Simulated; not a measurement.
All numbers below come from DFT PBE, scalar-relativistic, plane waves, PAW, and for the lanthanide a 4f-in-core norm-conserving potential. All cells share a 660 eV cutoff and Γ-centred k meshes spaced about 0.3 Å⁻¹ or finer (0.25 for metals, 2π included). No spin polarisation in the final relaxations.

All energies are static (0 K, no zero-point motion). All come from trial cells, and lower structures may exist.

Task: Order these relaxed structures of Pr₄Sb by energy, lowest first, with the energy over the lowest of them.
A.

Space group Cmmm (No. 65). a = 8.174 Å, b = 11.390 Å, c = 4.173 Å, α = 90.00°, β = 90.00°, γ = 90.00°
```tsv
atom	site	symmetry	x	y	z
Pr	4i	m2m	0.5000	0.7730	0.0000
Pr	4h	2mm	0.2795	0.0000	0.5000
Sb	2a	mmm	0.0000	0.0000	0.0000
```

B.

Space group I4/mmm (No. 139). a = 6.200 Å, b = 6.200 Å, c = 10.042 Å, α = 90.00°, β = 90.00°, γ = 90.00°
```json
{"atom": "Pr", "site": "4e", "symmetry": "4mm", "x": "0.0000", "y": "0.0000", "z": "0.3057"}
{"atom": "Pr", "site": "4c", "symmetry": "mmm.", "x": "0.0000", "y": "0.5000", "z": "0.0000"}
{"atom": "Sb", "site": "2a", "symmetry": "4/mmm", "x": "0.0000", "y": "0.0000", "z": "0.0000"}
```

C.

Space group I4/mmm (No. 139). a = 4.901 Å, b = 4.901 Å, c = 15.598 Å, α = 90.00°, β = 90.00°, γ = 90.00°
| atom | site | symmetry | x | y | z |
| --- | --- | --- | --- | --- | --- |
| Pr | 8g | 2mm. | 0.5000 | 0.0000 | 0.1323 |
| Sb | 2b | 4/mmm | 0.5000 | 0.5000 | 0.0000 |

D.

Space group P4/mmm (No. 123). a = 6.974 Å, b = 6.974 Å, c = 3.960 Å, α = 90.00°, β = 90.00°, γ = 90.00°
| atom | site | symmetry | x | y | z |
| --- | --- | --- | --- | --- | --- |
| Pr | 4k | m.2m | 0.7470 | 0.7470 | 0.5000 |
| Sb | 1a | 4/mmm | 0.0000 | 0.0000 | 0.0000 |

Result: A (0 meV/atom), B (64 meV/atom), C (97 meV/atom), D (146 meV/atom). Forms: A Cmmm; B I4/mmm; C I4/mmm; D P4/mmm. Counting Pr atoms around Sb (those within 1.25 times the shortest such distance or 1.15 times the sum of covalent radii, 1.27 where that leaves under three): A has Sb 6; B has Sb 6; C has Sb 8; D has Sb 8.

These runs have no spin–orbit coupling, which can matter for Sb. Cells relaxed within their symmetry can be saddle points; a later kick test found a lower structure for Pr4Sb Cmmm. Some structure types and database cells were kept out of the candidates from the start, so a known form may be missing.

The lanthanide is trivalent by construction, without f bands, f moments or other valences.

Cost: 8 of the runs behind this (PBE cell relaxation; inputs of 5 atoms) took 44 s to 10 min of wall time each (median 2.4 min), on one thread of Arm Neoverse V2. Launch command: `dft run input.yaml --threads 1 --pin off --max-ram 2816MiB --backend cpu --events-out ev --progress --plain --runs-dir out`. The hosts were shared, so the times are rough. The program was a development build.
